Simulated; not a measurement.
Level of theory: DFT PBE, scalar-relativistic, plane waves, PAW. All cells share a 420 eV cutoff and Γ-centred k meshes spaced about 0.3 Å⁻¹ or finer (0.25 for metals, 2π included). No spin polarisation in the final relaxations.

These are static total energies at zero pressure. All come from trial cells, and lower structures may exist.

**Question.** Order these relaxed structures of Ta4H3 by energy, lowest first, with the energy over the lowest of them.
1.

```
CELL_PARAMETERS angstrom
-3.42777 3.42777 3.42777
3.42777 -3.42777 3.42777
3.42777 3.42777 -3.42777
ATOMIC_POSITIONS crystal
Ta 0.00247 0.00247 0.00247
Ta 0.50000 0.00000 0.99753
Ta 0.99753 0.50000 0.00000
Ta 0.00000 0.99753 0.50000
Ta 0.00000 0.49753 0.50000
Ta 0.50000 0.00000 0.49753
Ta 0.49753 0.50000 0.00000
Ta 0.50247 0.50247 0.50247
H 0.12500 0.75000 0.87500
H 0.75000 0.87500 0.12500
H 0.87500 0.12500 0.75000
H 0.62500 0.37500 0.25000
H 0.25000 0.62500 0.37500
H 0.37500 0.25000 0.62500
```

2.

```
CELL_PARAMETERS angstrom
4.09294 0.00000 0.00000
0.00000 4.09294 0.00000
0.00000 0.00000 4.94584
ATOMIC_POSITIONS crystal
Ta 0.25494 0.25494 0.25783
Ta 0.74506 0.74506 0.25783
Ta 0.74506 0.25494 0.74217
Ta 0.25494 0.74506 0.74217
H 0.00000 0.00000 0.00000
H 0.00000 0.00000 0.50000
H 0.50000 0.50000 0.00000
```

3.

```
CELL_PARAMETERS angstrom
3.34205 0.00000 0.00000
0.00000 3.34205 0.00000
0.00000 0.00000 7.26155
ATOMIC_POSITIONS crystal
Ta 0.50000 0.50000 0.50000
Ta 0.00000 0.00000 0.25337
Ta 0.00000 0.00000 0.74663
Ta 0.50000 0.50000 0.00000
H 0.00000 0.50000 0.62501
H 0.50000 0.00000 0.37499
H 0.00000 0.00000 0.00000
```

4.

```
CELL_PARAMETERS angstrom
3.48161 0.00000 0.00000
0.00000 4.78792 0.00000
0.00000 0.00000 4.83574
ATOMIC_POSITIONS crystal
Ta 0.24671 0.24494 0.75589
Ta 0.75329 0.24494 0.24411
Ta 0.24671 0.75506 0.24411
Ta 0.75329 0.75506 0.75589
H 0.50000 0.50000 0.50000
H 0.50000 0.50000 0.00000
H 0.00000 0.00000 0.50000
```

**Answer.** 4 (0 meV/atom), 1 (19 meV/atom), 3 (94 meV/atom), 2 (109 meV/atom). Forms: 4 P222; 1 I-43d; 3 P-4m2; 2 P-42m. Counting H atoms around Ta (those within 1.25 times the shortest such distance or 1.15 times the sum of covalent radii; a slash parts the counts of unlike sites): cell 4 has Ta 3; cell 1 has Ta 3; cell 3 has Ta 3/4; cell 2 has Ta 3.

For metals, differences of a few meV/atom aren't resolved. Spin–orbit coupling, which can matter for Ta, is left out. With hydrogen, zero-point motion can shift such differences by 10 meV/atom or more. A magnetic state wasn't ruled out in cells without spin, among them P222, P-4m2, P-42m. With atoms moved at random, P222 and I-43d came back. Without a clear test, and held by symmetry: P-4m2 and P-42m. Some candidate types were left out of the draw beforehand, so a known form may be missing.

Run times: 8 of the runs behind this (PBE cell relaxation; inputs of 7 to 14 atoms) took 13 to 95 s of wall time each (median 37 s), on one thread of Intel Xeon Platinum 8488C (Sapphire Rapids). Launch command: `dft run input.yaml --threads 1 --pin off --max-ram 2560MiB --backend cpu --events-out ev --progress --plain --runs-dir out`. The hosts were shared with other jobs. The program was a development build.
